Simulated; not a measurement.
These are results of DFT PBE, scalar-relativistic, plane waves, PAW, not measurements. The screen uses 420 eV, coarse Γ-centred meshes (up to 0.6 Å⁻¹ on the start cell), Gaussian smearing of 0.2 eV, tolerances of 0.08 eV/Å and 0.8 GPa and 16 steps at most, with the symmetry of each start kept. No spin polarisation. Energies are free energies per atom, good to about 0.1 eV/atom between metallic cells, end volumes are rough, and groups of ends are read at 0.1 Å.

Two unrelaxed guesses for K3Lu3Hg2:

A.

```cif
data_structure
_symmetry_space_group_name_H-M 'I4/mmm'
_symmetry_Int_Tables_number 139
_cell_length_a 6.5688
_cell_length_b 6.5688
_cell_length_c 12.5694
_cell_angle_alpha 90.000
_cell_angle_beta 90.000
_cell_angle_gamma 90.000
_cell_volume 542.36
loop_
_atom_site_label
_atom_site_type_symbol
_atom_site_symmetry_multiplicity
_atom_site_Wyckoff_symbol
_atom_site_fract_x
_atom_site_fract_y
_atom_site_fract_z
_atom_site_occupancy
K1 K 4 e 0.00000 0.00000 0.26849 1
K2 K 2 a 0.00000 0.00000 0.00000 1
Lu1 Lu 4 d 0.00000 0.50000 0.25000 1
Lu2 Lu 2 b 0.50000 0.50000 0.00000 1
Hg1 Hg 4 c 0.00000 0.50000 0.00000 1
```

B.

```cif
data_structure
_symmetry_space_group_name_H-M 'P6/mmm'
_symmetry_Int_Tables_number 191
_cell_length_a 5.5233
_cell_length_b 5.5233
_cell_length_c 10.8950
_cell_angle_alpha 90.000
_cell_angle_beta 90.000
_cell_angle_gamma 120.000
_cell_volume 287.84
loop_
_atom_site_label
_atom_site_type_symbol
_atom_site_symmetry_multiplicity
_atom_site_Wyckoff_symbol
_atom_site_fract_x
_atom_site_fract_y
_atom_site_fract_z
_atom_site_occupancy
K1 K 2 c 0.33333 0.66667 0.00000 1
K2 K 1 a 0.00000 0.00000 0.00000 1
Lu1 Lu 3 g 0.50000 0.00000 0.50000 1
Hg1 Hg 2 e 0.00000 0.00000 0.35727 1
```

**Question.** Compare their energies before and after the relaxation.

**Answer.** As given, A is lower by 0.31 eV/atom. Relaxed, B is lower by 0.25 eV/atom, so the order turns round. A goes from I4/mmm at 33.9 Å³/atom to I4/mmm at 35.1 Å³/atom and gains 0.08 eV/atom. B goes from P6/mmm at 36.0 Å³/atom to P6/mmm at 38.6 Å³/atom and gains 0.64 eV/atom. The closest pair in A goes from K–Lu at 2.91 Å to K–K at 2.86 Å. The closest pair in B goes from Lu–Lu at 2.76 Å to Hg–Hg at 2.75 Å. At the end: counting all near atoms (those within 1.25 times the shortest distance at each site; a plus sign parts nearer from farther groups; a slash parts the counts of unlike sites), A has K 1+5/2+4, Lu 6, Hg 6 and B has K 2/6, Lu 8, Hg 2. The lowest end among all the guesses of this search lies 0.21 eV/atom under the better of the two.

These runs have no spin–orbit coupling, which can matter for Hg.

Of two of the runs behind this (PBE cell relaxation; inputs of 8 atoms), the shorter needed 2.8 min of wall time and the longer 2.9 min, on one thread of Arm Neoverse V1. Launch command: `dft run input.yaml --threads 1 --pin off --max-ram 2560MiB --backend cpu --events-out ev --progress --plain --runs-dir out`. The hosts were shared, and the program was a development build.
